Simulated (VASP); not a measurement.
Here is a VASP 6.6.1 calculation.

POSCAR

```
GeSe                                    
1.0
    0.0000000000      2.7813878868      2.7813878868
    2.7813878868      0.0000000000      2.7813878868
    2.7813878868      2.7813878868      0.0000000000
  Ge              Se            
     1     1
Direct
     1.0000000000000000    0.0000000000000000    1.0000000000000000
     0.5000000000000000    0.5000000000000000    0.5000000000000000
```

INCAR.step1

```
ALGO = Normal
EDIFF = 1E-5
ENCUT = 520
GGA = PE
ISIF = 2
ISMEAR = 0
LASPH = T
LCHARG = F
LREAL = F
LWAVE = T
NBANDS = 17
NELM = 80
PREC = Accurate
SIGMA = 0.03
```

The input INCAR.step2:

```
ALGO = Normal
EDIFF = 1E-6
ENCUT = 520
ISIF = 2
ISMEAR = 0
ISTART = 1
LASPH = T
LCHARG = F
LREAL = F
LWAVE = F
METAGGA = MBJ
NBANDS = 17
NELM = 80
PREC = Accurate
SIGMA = 0.03
```

File KPOINTS:

```
k-points
0
Gamma
  10 10 10
```

Contents of KPOINTS_OPT:

```
explicit points
109
Reciprocal
 0.0000000000  0.0000000000  0.0000000000 1
 0.0555555556  0.0000000000  0.0555555556 1
 0.1111111111  0.0000000000  0.1111111111 1
 0.1666666667  0.0000000000  0.1666666667 1
 0.2222222222  0.0000000000  0.2222222222 1
 0.2777777778  0.0000000000  0.2777777778 1
 0.3333333333  0.0000000000  0.3333333333 1
 0.3888888889  0.0000000000  0.3888888889 1
 0.4444444444  0.0000000000  0.4444444444 1
 0.5000000000  0.0000000000  0.5000000000 1
 0.5000000000  0.0000000000  0.5000000000 1
 0.5000000000  0.0277777778  0.5277777778 1
 0.5000000000  0.0555555556  0.5555555556 1
 0.5000000000  0.0833333333  0.5833333333 1
 0.5000000000  0.1111111111  0.6111111111 1
 0.5000000000  0.1388888889  0.6388888889 1
 0.5000000000  0.1666666667  0.6666666667 1
 0.5000000000  0.1944444444  0.6944444444 1
 0.5000000000  0.2222222222  0.7222222222 1
 0.5000000000  0.2500000000  0.7500000000 1
 0.5000000000  0.2500000000  0.7500000000 1
 0.4861111111  0.2638888889  0.7500000000 1
 0.4722222222  0.2777777778  0.7500000000 1
 0.4583333333  0.2916666667  0.7500000000 1
 0.4444444444  0.3055555556  0.7500000000 1
 0.4305555556  0.3194444444  0.7500000000 1
 0.4166666667  0.3333333333  0.7500000000 1
 0.4027777778  0.3472222222  0.7500000000 1
 0.3888888889  0.3611111111  0.7500000000 1
 0.3750000000  0.3750000000  0.7500000000 1
 0.3750000000  0.3750000000  0.7500000000 1
 0.3333333333  0.3333333333  0.6666666667 1
 0.2916666667  0.2916666667  0.5833333333 1
 0.2500000000  0.2500000000  0.5000000000 1
 0.2083333333  0.2083333333  0.4166666667 1
 0.1666666667  0.1666666667  0.3333333333 1
 0.1250000000  0.1250000000  0.2500000000 1
 0.0833333333  0.0833333333  0.1666666667 1
 0.0416666667  0.0416666667  0.0833333333 1
 0.0000000000  0.0000000000  0.0000000000 1
 0.0000000000  0.0000000000  0.0000000000 1
 0.0555555556  0.0555555556  0.0555555556 1
 0.1111111111  0.1111111111  0.1111111111 1
 0.1666666667  0.1666666667  0.1666666667 1
 0.2222222222  0.2222222222  0.2222222222 1
 0.2777777778  0.2777777778  0.2777777778 1
 0.3333333333  0.3333333333  0.3333333333 1
 0.3888888889  0.3888888889  0.3888888889 1
 0.4444444444  0.4444444444  0.4444444444 1
 0.5000000000  0.5000000000  0.5000000000 1
 0.5000000000  0.5000000000  0.5000000000 1
 0.5138888889  0.4722222222  0.5138888889 1
 0.5277777778  0.4444444444  0.5277777778 1
 0.5416666667  0.4166666667  0.5416666667 1
 0.5555555556  0.3888888889  0.5555555556 1
 0.5694444444  0.3611111111  0.5694444444 1
 0.5833333333  0.3333333333  0.5833333333 1
 0.5972222222  0.3055555556  0.5972222222 1
 0.6111111111  0.2777777778  0.6111111111 1
 0.6250000000  0.2500000000  0.6250000000 1
 0.6250000000  0.2500000000  0.6250000000 1
 0.6111111111  0.2500000000  0.6388888889 1
 0.5972222222  0.2500000000  0.6527777778 1
 0.5833333333  0.2500000000  0.6666666667 1
 0.5694444444  0.2500000000  0.6805555556 1
 0.5555555556  0.2500000000  0.6944444444 1
 0.5416666667  0.2500000000  0.7083333333 1
 0.5277777778  0.2500000000  0.7222222222 1
 0.5138888889  0.2500000000  0.7361111111 1
 0.5000000000  0.2500000000  0.7500000000 1
 0.5000000000  0.2500000000  0.7500000000 1
 0.5000000000  0.2777777778  0.7222222222 1
 0.5000000000  0.3055555556  0.6944444444 1
 0.5000000000  0.3333333333  0.6666666667 1
 0.5000000000  0.3611111111  0.6388888889 1
 0.5000000000  0.3888888889  0.6111111111 1
 0.5000000000  0.4166666667  0.5833333333 1
 0.5000000000  0.4444444444  0.5555555556 1
 0.5000000000  0.4722222222  0.5277777778 1
 0.5000000000  0.5000000000  0.5000000000 1
 0.5000000000  0.5000000000  0.5000000000 1
 0.4861111111  0.4861111111  0.5277777778 1
 0.4722222222  0.4722222222  0.5555555556 1
 0.4583333333  0.4583333333  0.5833333333 1
 0.4444444444  0.4444444444  0.6111111111 1
 0.4305555556  0.4305555556  0.6388888889 1
 0.4166666667  0.4166666667  0.6666666667 1
 0.4027777778  0.4027777778  0.6944444444 1
 0.3888888889  0.3888888889  0.7222222222 1
 0.3750000000  0.3750000000  0.7500000000 1
 0.6250000000  0.2500000000  0.6250000000 1
 0.6111111111  0.2222222222  0.6111111111 1
 0.5972222222  0.1944444444  0.5972222222 1
 0.5833333333  0.1666666667  0.5833333333 1
 0.5694444444  0.1388888889  0.5694444444 1
 0.5555555556  0.1111111111  0.5555555556 1
 0.5416666667  0.0833333333  0.5416666667 1
 0.5277777778  0.0555555556  0.5277777778 1
 0.5138888889  0.0277777778  0.5138888889 1
 0.5000000000  0.0000000000  0.5000000000 1
 0.0000000000  0.0000000000  0.0000000000 1
 0.3750000000  0.3750000000  0.7500000000 1
 0.5000000000  0.5000000000  0.5000000000 1
 0.6250000000  0.2500000000  0.6250000000 1
 0.5000000000  0.2500000000  0.7500000000 1
 0.5000000000  0.0000000000  0.5000000000 1
 0.4000000000  0.0000000000  0.4000000000 1
 0.4250000000  0.0000000000  0.4250000000 1
 0.4500000000  0.0000000000  0.4500000000 1
```

Potentials or basis: VASP PAW PBE potentials, release 64 (Ge_d, Se).

Run with:

```sh
$ cat potpaw_PBE.64/Ge_d/POTCAR potpaw_PBE.64/Se/POTCAR > POTCAR
$ cp INCAR.step1 INCAR
$ mpirun -np 1 vasp_std > vasp.out
$ cp INCAR.step2 INCAR
$ mpirun -np 1 vasp_std > vasp.out
```

**Question.** What does it give for the band gap along the path?

**Answer.** 0.04 eV, direct.

**Question.** What does it give for the band gap on the k mesh?

**Answer.** 0.04 eV, direct.

Levels at the corners of the path, in eV from the valence-band top:
```tsv
point	band 6	band 7	band 8	band 9	band 10	band 11	band 12	band 13	band 14	band 15
Γ	-15.59	-5.39	-3.00	-3.00	-3.00	4.10	4.10	4.11	5.63	5.63
X	-13.73	-7.49	-7.01	-4.83	-4.83	2.60	5.71	5.71	7.12	10.18
X	-13.73	-7.49	-7.01	-4.83	-4.83	2.60	5.71	5.71	7.12	10.18
W	-13.63	-8.67	-6.12	-6.12	-1.46	0.99	5.40	5.40	7.29	7.29
W	-13.63	-8.67	-6.12	-6.12	-1.46	0.99	5.40	5.40	7.29	7.29
K	-13.69	-8.76	-6.54	-4.29	-3.47	3.32	3.52	5.17	6.27	10.17
K	-13.69	-8.76	-6.54	-4.29	-3.47	3.32	3.52	5.17	6.27	10.17
Γ	-15.59	-5.39	-3.00	-3.00	-3.00	4.10	4.10	4.11	5.63	5.63
Γ	-15.59	-5.39	-3.00	-3.00	-3.00	4.10	4.10	4.11	5.63	5.63
L	-14.08	-9.95	-2.78	-2.78	0.00	0.04	0.38	0.38	9.66	10.86
L	-14.08	-9.95	-2.78	-2.78	0.00	0.04	0.38	0.38	9.66	10.86
U	-13.69	-8.76	-6.54	-4.29	-3.47	3.32	3.52	5.17	6.27	10.17
U	-13.69	-8.76	-6.54	-4.29	-3.47	3.32	3.52	5.17	6.27	10.17
W	-13.63	-8.67	-6.12	-6.12	-1.46	0.99	5.40	5.40	7.29	7.29
W	-13.63	-8.67	-6.12	-6.12	-1.46	0.99	5.40	5.40	7.29	7.29
L	-14.08	-9.95	-2.78	-2.78	0.00	0.04	0.38	0.38	9.66	10.86
L	-14.08	-9.95	-2.78	-2.78	0.00	0.04	0.38	0.38	9.66	10.86
K	-13.69	-8.76	-6.54	-4.29	-3.47	3.32	3.52	5.17	6.27	10.17
U	-13.69	-8.76	-6.54	-4.29	-3.47	3.32	3.52	5.17	6.27	10.17
X	-13.73	-7.49	-7.01	-4.83	-4.83	2.60	5.71	5.71	7.12	10.18
```

Run time: the TB-mBJ band structure behind this (2 atoms in its input) took 76 s (wall time) on one MPI rank of Intel Xeon 6975P-C (Granite Rapids). The host was shared, so the time is rough.
